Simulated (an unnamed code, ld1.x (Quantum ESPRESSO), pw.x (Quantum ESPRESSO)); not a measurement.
manganese (Mn): does the ultrasoft potential hold in the solid?

Mn (Z = 25), ultrasoft, made with ld1.x (Quantum ESPRESSO) 7.5 (PBEsol, scalar-relativistic). Core [Ar], reference 3d5 4s2 4p0. Waves: 4s (bound): rcut 2.15, rcutus 2.55 bohr; 4s channel at 0.25 Ry: rcut 2.15, rcutus 2.55 bohr; 4p (bound, empty): rcut 2.20, rcutus 2.55 bohr; 4p channel at 1.9 Ry: rcut 2.20, rcutus 2.55 bohr; 3d (bound): rcut 1.20, rcutus 1.40 bohr; 3d channel at 0.1 Ry: rcut 1.20, rcutus 1.40 bohr; 4f channel at 0.5 Ry: rcut 1.95, rcutus 2.50 bohr; 4f channel at 2.4 Ry: rcut 1.95, rcutus 2.50 bohr. Local part: all-electron potential smoothed inside 2.40 bohr (lloc = -1). Core correction: none. Augmentation charge: built from norm-conserving waves at rcut, not smoothed further.

Crystal test: bcc Mn in pw.x 7.5, no spin, 17³ k-points, Fermi–Dirac smearing 0.01 Ry, cutoffs 110/880 Ry. The reference is all-electron LAPW (unnamed code) with the same functional, mesh and smearing; V0 and B0 come from Birch–Murnaghan fits to the pressures at five volumes. Errors are pseudo minus all-electron; Δ is the rms difference of the E(V) curves that follow from these fits, minima aligned, over ±6 % about the mean V0. Mesh and smearing are coarse, so the numbers serve the comparison and aren't converged zero-temperature values; the lattice is a test structure that the element need not adopt. Spin polarisation and strong correlation are left out, which matters for this element.

All-electron: a0 = 2.752 Å (V0 = 10.43 Å³/atom), B0 = 302.1 GPa.

**Question.** How far does the potential miss the all-electron equation of state?

**Answer.** mean pressure error (GPa): +3.71; a0 (Å): 2.764; a0 error (%): +0.43; B0 error (%): -6.8; Δ (meV/atom): 8.6. The largest radius (2.55 bohr) exceeds half the bond length (2.25 bohr), so the spheres overlap, which is one possible source of error among others.

| V (Å³/atom) | P all-electron (GPa) | P pseudo (GPa) |
| --- | --- | --- |
| 9.888 | 18.00 | 21.44 |
| 10.148 | 8.65 | 12.28 |
| 10.408 | 0.50 | 4.25 |
| 10.668 | -6.62 | -2.78 |
| 10.928 | -12.82 | -8.93 |

**Question.** At the middle volume, how do free energy and pressure move when the wave cutoff is lowered (ecutrho held at 880 Ry)?

**Answer.**

| cutoff (Ry) | shift of F (meV/atom) | shift of P (GPa) |
| --- | --- | --- |
| 50 | +160.7 | -20.06 |
| 66 | +47.9 | -0.54 |
| 88 | +4.8 | -0.82 |

The run at the middle volume (165 k-points, 8 iterations) took about 35 s on one core of a shared host (AMD EPYC 7R43 64-Core Processor, 256 threads, 1004 GiB, load 51).
